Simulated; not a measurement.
All numbers below come from DFT PBE, scalar-relativistic, plane waves, PAW. All cells share a 420 eV cutoff and Γ-centred k meshes spaced at most about 0.3 Å⁻¹ (about 0.25 or finer for metals, 2π included). Cells run with spin keep no moment; the others have no spin polarisation.

These are static total energies at zero pressure.

Question: Order these relaxed structures of MoW2 by energy, lowest first, with the energy over the lowest of them.
A.

Space group Immm (No. 71). a = 2.672 Å, b = 4.594 Å, c = 8.007 Å, α = 90.00°, β = 90.00°, γ = 90.00°
| atom | site | symmetry | x | y | z |
| --- | --- | --- | --- | --- | --- |
| Mo | 2a | mmm | 0.0000 | 0.0000 | 0.0000 |
| W | 4i | mm2 | 0.0000 | 0.0000 | 0.6680 |

B.

Space group Fd-3m:1 (No. 227). a = 7.400 Å, b = 7.400 Å, c = 7.400 Å, α = 90.00°, β = 90.00°, γ = 90.00°
```json
{"atom": "Mo", "site": "8b", "symmetry": "-43m", "x": "0.2500", "y": "0.7500", "z": "0.2500"}
{"atom": "W", "site": "16c", "symmetry": ".-3m", "x": "0.3750", "y": "0.1250", "z": "0.3750"}
```

Answer: A (0 meV/atom), B (56 meV/atom). Forms: A Immm; B cubic Laves (C15) type, Fd-3m. Counting all near atoms (those within 1.25 times the shortest distance at each site; a plus sign parts nearer from farther groups): A has Mo 4+8, W 4+8; B has Mo 16, W 6+6. Both come from invented guesses. Shaken at random and relaxed again, A falls into a cell with Mo and W ordered on bcc sites, space group P-3m1 (No. 164), 0.37 eV/atom lower, so it is a saddle point or a shallow minimum. The lowest form computed isn't among them: it has the MoSi2 (C11b) type, space group I4/mmm (No. 139), 16.0 Å³/atom and lies 0.37 eV/atom below the best shown. Even the lowest of the cells shown lies +0.37 eV/atom against the elements.

These runs have no spin–orbit coupling, which can matter for W. Cells without such a test can be saddle points. Some types were kept out of the candidates beforehand, so the set may lack a known form.
